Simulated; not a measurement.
# 4 guesses for As2Se and where they end

Theory: DFT PBE, scalar-relativistic, plane waves, PAW. All cells share a 420 eV cutoff and Γ-centred k meshes spaced about 0.3 Å⁻¹ or finer (0.25 for metals, 2π included). No spin polarisation in the final relaxations.

Each guess was relaxed in cell and atoms at zero pressure, within the symmetry of its start. These are static total energies at zero pressure. Coordination counts Se atoms around As (those within 1.25 times the shortest such distance or 1.15 times the sum of covalent radii; a plus sign parts nearer from farther groups; the shortest distance is added where it is long for a bond; a slash parts the counts of unlike sites).

```csv
guess,made from,start group,V start (Å³/atom),end group,V end (Å³/atom),coordination at the end,gap on mesh (eV),E over the lowest end (meV/atom)
1,a cell proposed by chemical analogy,P-3m1,24.1,P-3m1 (anti-cadmium iodide),21.3,As 3 from 2.8 Å,0,146
2,a cell proposed by chemical analogy,P-3m1,24.1,P-3m1,24.1,As 3 from 3.7 Å/3 from 4.9 Å/6,0,0
3,TeSe2 type,C2,26.0,C2/m,22.1,As 2+1,0,137
4,a cell proposed by chemical analogy,Pmmn,27.6,?,?,?,?,?
```

Guess 4 as it starts:

```xyz
6
Lattice="3.7500 0.0000 0.0000 0.0000 9.8000 0.0000 0.0000 0.0000 4.5000" Properties=species:S:1:pos:R:3 pbc="T T T"
As    1.8750    3.0968    3.9690
As    1.8750    6.7032    3.9690
As    0.0000    7.9968    0.5310
As    0.0000    1.8032    0.5310
Se    1.8750    4.9000    1.0620
Se    0.0000    0.0000    3.4380
```

Task: Fill in the missing row: what does this guess relax into, and where does it rank?

Result: It ends in space group Pmmn (No. 59), with a = 3.755 Å, b = 9.821 Å, c = 4.921 Å, 30.2 Å³/atom and no gap. It lies 37 meV/atom over the lowest end, above guess 2 and below guess 3. Counting Se atoms around As, this end has As 1 and the lowest (guess 2) has As 3 from 3.7 Å/3 from 4.9 Å/6. This end holds As–As chains (shortest 2.54 Å); the lowest (guess 2) holds As–As nets (shortest 2.55 Å).

```
CELL_PARAMETERS angstrom
3.75507 0.00000 0.00000
0.00000 9.82147 0.00000
0.00000 0.00000 4.92052
ATOMIC_POSITIONS crystal
As 0.50000 0.31476 0.88397
As 0.50000 0.68524 0.88397
As 0.00000 0.81476 0.11603
As 0.00000 0.18524 0.11603
Se 0.50000 0.50000 0.20987
Se 0.00000 0.00000 0.79013
```

Formation energies are uncorrected and refer to the elements' standard structures at the same level.

Task: Is the lowest end bound against the elements?

Result: Yes: its formation energy is −0.06 eV/atom. A negative formation energy is needed for stability but isn't enough: competing phases decide.

The k mesh leaves some 4 meV/atom of noise in the energy of each metallic cell. Weakly bound directions are ill-defined at this level, which has no dispersion term (P-3m1 at 24.1 Å³/atom, Pmmn), and this can change margins and order among such cells. The zero gap of P-3m1 at 24.1 Å³/atom, Pmmn may come from the functional, which often closes small gaps, or the cell may be a true semimetal. The reference forms of As and Se are held partly by dispersion forces, which this level lacks. Cells relaxed within their symmetry can be saddle points. A lower structure may well exist outside this small set. Some structure types and database cells were kept out of the candidates from the start, so a known form may be missing.

Cost: 8 of the runs behind this (PBE cell relaxation; inputs of 3 to 9 atoms) took 37 s to 13 min of wall time each (median 1.9 min), on one thread of Intel Xeon at 2.5 GHz (Skylake/Cascade Lake). Launch command: `dft run input.yaml --threads 1 --pin off --max-ram 2560MiB --backend cpu --events-out ev --progress --plain --runs-dir out`. The hosts were shared, so the times are rough. The program was a development build.
